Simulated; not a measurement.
**Structure optimisation: phosphorus, dhcp**

Theory: DFT, r2SCAN, plane waves (500 eV) with PAW, scalar-relativistic. (PAW data from PBE, frozen cores regenerated.)

k-point mesh 13×13×4, Fermi-Dirac smearing 0.1 eV, no spin polarisation. Cell and atoms relax.

Starting structure:

```yaml
crystal:
  lattice:
    - [2.78185738, 0.0, 0.0]
    - [-1.39092869, 2.4091591608, 0.0]
    - [0.0, 0.0, 9.0855462031]
  atoms:
    - { symbol: P, position: [0.0, 0.0, 0.0] }
    - { symbol: P, position: [0.0, 0.0, 0.5] }
    - { symbol: P, position: [0.3333333333, 0.6666666667, 0.25] }
    - { symbol: P, position: [0.6666666667, 0.3333333333, 0.75] }
hamiltonian:
  xc: r2scan
  pseudopotentials:
    kind: paw
    paw:
      P: "pseudopotentials/P.paw"
basis:
  ecutwfc: 500
  fft_grid_basis: typed
kpoints:
  mp_grid: { grid: [13, 13, 4], shift: [0, 0, 0] }
magnetization:
  spin_polarized: false
scf:
  occupations: { method: fermi_dirac, width: 0.1 }
relax:
  max_steps: 60
  f_tol: 0.01
  cell: {}
```

Problem. What cell does the relaxation end in?

Solution. P6_3/mmc with a = 2.610 Å, c = 10.106 Å (c/a = 3.872); 14.91 Å³ per atom against 15.22 at the start (-2.1 %).

Problem. How much energy does the relaxation gain?

Solution. 43.7 meV per atom.

Time and hardware: the r2SCAN relaxation behind this (4 atoms in its input) took 94 s (wall time) on one thread of Intel Xeon Platinum 8259CL (Skylake/Cascade Lake). Launch command: `dft run input.yaml --threads 1 --pin off --max-ram 3584MiB --backend cpu --events-out ev --progress --plain --runs-dir out`. The host was shared, and the program was a development build.
